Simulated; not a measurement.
**Energy, volume and coordination in Zn3SnO3**

The calculation used DFT PBE, scalar-relativistic, plane waves, PAW. Settings: cutoff 420 eV, Γ-centred meshes spaced at most about 0.3 Å⁻¹, and about 0.25 Å⁻¹ or finer for metals (2π included), Gaussian smearing. No spin polarisation.

These are static total energies at zero pressure. Rows are sorted by volume; energies count from the lowest form computed. Coordination counts O atoms around Sn and Zn (those within 1.25 times the shortest such distance or 1.15 times the sum of covalent radii, 1.27 where that leaves under three; a plus sign parts nearer from farther groups; the shortest distance is added where it exceeds 1.18 times the sum of covalent radii; a slash parts the counts of unlike sites). The table shows 5 of 7 forms computed.

| row | form | source | atoms | coordination | V (Å³/atom) | gap on mesh (eV) | ΔE (meV/atom) |
| --- | --- | --- | --- | --- | --- | --- | --- |
| 1 | P4/mmm | invented | 7 | Zn 5/6, Sn 2 from 2.8 Å | 13.1 | 0 | 168 |
| 2 | Cm | invented | 7 | Zn 3, Sn 3 | 14.2 | 0.23 | ? |
| 3 | P4/mmm | invented | 7 | Zn 5/6, Sn 8 from 4.2 Å | 14.7 | 0 | 191 |
| 4 | R3m | invented | 7 | Zn 3/4, Sn 1 | 14.7 | 0 | 0 |
| 5 | P-6m2 | invented | 7 | Zn 3+1/3+2, Sn 6 from 3.7 Å | 15.6 | 0 | 94 |

The cell of row 2:

```
Zn Sn O
1.0
     3.45371   -3.14244    0.00000
     3.45371    3.14244    0.00000
    -2.68607    0.00000    4.58864
Zn Sn O
3 1 3
Direct
  0.41546 0.84360 0.87540
  0.62540 0.62540 0.45116
  0.84360 0.41546 0.87540
  0.14490 0.14490 0.39462
  0.71057 0.25387 0.12844
  0.98608 0.98608 0.64557
  0.25387 0.71057 0.12844
```

Task: Estimate the missing energy, and say where the row ranks.

Result: 153 meV/atom, which puts it above row 5 and below row 1. Counting O atoms around Sn and Zn, row 2 has Zn 3, Sn 3 and the lowest form (row 4) has Zn 3/4, Sn 1.

An observed structure of this formula, if there is one, may be missing.

No dispersion correction is applied, so the spacing and binding between layers, chains or molecules are poorly described (P-6m2, P4/mmm at 14.7 Å³/atom), and this can change margins and order among such cells. Kohn–Sham gaps at this level usually fall short of measured ones. Cells relaxed within their symmetry can be saddle points. Some types were kept out of the candidates beforehand, so the set may lack a known form.

Row 2 lies 153 meV/atom above row 4, although it is the only form listed with a gap and gives Sn the pyramidal three-oxygen environment typical of Sn(II). The reason is probably redox chemistry. Three Zn(II) already balance three oxide ions, leaving Sn formally neutral, so oxidising Sn to Sn(II) puts two electrons back on zinc. The coordinates of row 2 fit this: its Zn atoms form compact triangles, which suggests a three-centre, two-electron bond and accounts for the small gap. Zinc is the more electropositive metal and binds oxygen more strongly, so this exchange is unfavourable.

Keeping Sn away from oxygen is not enough, however. Rows 1 and 3 do so and still lie highest, probably because their five- and six-fold Zn sites suit Zn(II) less well than the near-tetrahedral coordination it prefers. Density does not set the order either, as rows 3 and 4 share a volume but differ by 191 meV/atom. The ranking does not show that row 4 would resist separation into ZnO and metallic tin, the natural competing products.
